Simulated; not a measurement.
Computed with DFT PBE, scalar-relativistic, plane waves, PAW. All cells share a 420 eV cutoff and Γ-centred k meshes spaced about 0.3 Å⁻¹ or finer (0.25 for metals, 2π included). No spin polarisation.

Temperature and zero-point effects are left out.

Compare these two cells of ZrPb2O5, each relaxed at this level.

A.

Space group R-3m:H (No. 166). a = 3.711 Å, b = 3.711 Å, c = 27.685 Å, α = 90.00°, β = 90.00°, γ = 120.00°
| atom | site | symmetry | x | y | z |
| --- | --- | --- | --- | --- | --- |
| Zr | 3a | -3m | 0.0000 | 0.0000 | 0.0000 |
| Pb | 6c | 3m | 0.0000 | 0.0000 | 0.7782 |
| O | 6c | 3m | 0.3333 | 0.6667 | 0.9749 |
| O | 6c | 3m | 0.0000 | 0.0000 | 0.9185 |
| O | 3b | -3m | 0.6667 | 0.3333 | 0.8333 |

B.

Space group Pm (No. 6). a = 5.438 Å, b = 3.487 Å, c = 8.167 Å, α = 90.00°, β = 94.16°, γ = 90.00°
```json
{"atom": "Zr", "site": "1b", "symmetry": "m", "x": "0.1342", "y": "0.5000", "z": "0.1205"}
{"atom": "Pb", "site": "1b", "symmetry": "m", "x": "0.6189", "y": "0.5000", "z": "0.7563"}
{"atom": "Pb", "site": "1a", "symmetry": "m", "x": "0.6050", "y": "0.0000", "z": "0.3439"}
{"atom": "O", "site": "1a", "symmetry": "m", "x": "0.9354", "y": "0.0000", "z": "0.2233"}
{"atom": "O", "site": "1b", "symmetry": "m", "x": "0.9721", "y": "0.5000", "z": "0.9099"}
{"atom": "O", "site": "1b", "symmetry": "m", "x": "0.3882", "y": "0.5000", "z": "0.3695"}
{"atom": "O", "site": "1a", "symmetry": "m", "x": "0.7390", "y": "0.0000", "z": "0.5952"}
{"atom": "O", "site": "1a", "symmetry": "m", "x": "0.3632", "y": "0.0000", "z": "0.0994"}
```

Question: Which form is favoured at zero pressure, and by what margin per atom?

Answer: A is lower, by 9 meV/atom. A has space group R-3m (No. 166), 13.8 Å³/atom and no gap on its mesh; B has space group Pm (No. 6), 19.3 Å³/atom and a gap of 1.01 eV. Counting O atoms around Pb and Zr (those within 1.25 times the shortest such distance or 1.15 times the sum of covalent radii; a plus sign parts nearer from farther groups; a slash parts the counts of unlike sites), A has Zr 8, Pb 4+3 and B has Zr 1+5, Pb 3/5. The denser one is the lower, and pressure would at first widen the difference. Both come from trial cells of a structure search, whose lowest cell (Pmmn, 17.3 Å³/atom) lies 56 meV/atom below the lower of the two.

The k mesh leaves some 4 meV/atom of noise in the energy of each metallic cell. Spin–orbit coupling, which can matter for Pb, is left out. Kohn–Sham gaps at this level usually fall short of measured ones. The missing spin–orbit coupling can work the other way here. Trial moments fell under 0.15 μB along the way in R-3m; another start might hold them. Cells relaxed within their symmetry can be saddle points. Some candidate types were left out of the draw beforehand, so a known form may be missing.

The slight preference for A sets a dense metal against an open, gapped structure, and the contrast probably stems from lead valence. With Zr(IV) and oxide ions, the composition requires an average of Pb(III). In A all Pb atoms are equivalent, so none can separate into Pb(II) and Pb(IV); the formally half-filled Pb 6s–O 2p antibonding states fit the absence of a gap.

B has two distinct Pb sites, which suggests disproportionation: the three-coordinate site suits Pb(II) with a stereochemically active lone pair, the five-coordinate one Pb(IV). Filled 6s-derived states on the former and empty ones on the latter would then account for the gap, while room for the lone pair and the lower coordination of both cations help explain the larger volume.

The energy margin is small enough that the order of the two is not secure, since a semilocal functional may favour the uniform-valence metal over charge disproportionation. The valence assignment rests on composition and coordination, not on a computed charge or density-of-states analysis.

Wall times, where recorded: PBE single point (8 atoms), 36 s; PBE cell relaxation (3 runs, 8 to 16 atoms), 3.1 to 17 min each. They ran on one thread of Intel Xeon at 2.7 GHz. Launch command: `dft run input.yaml --threads 1 --pin off --max-ram 2560MiB --backend cpu --events-out ev --progress --plain --runs-dir out`. The times give a sense of scale, and aren't a controlled comparison. The hosts were shared, and the program was a development build.
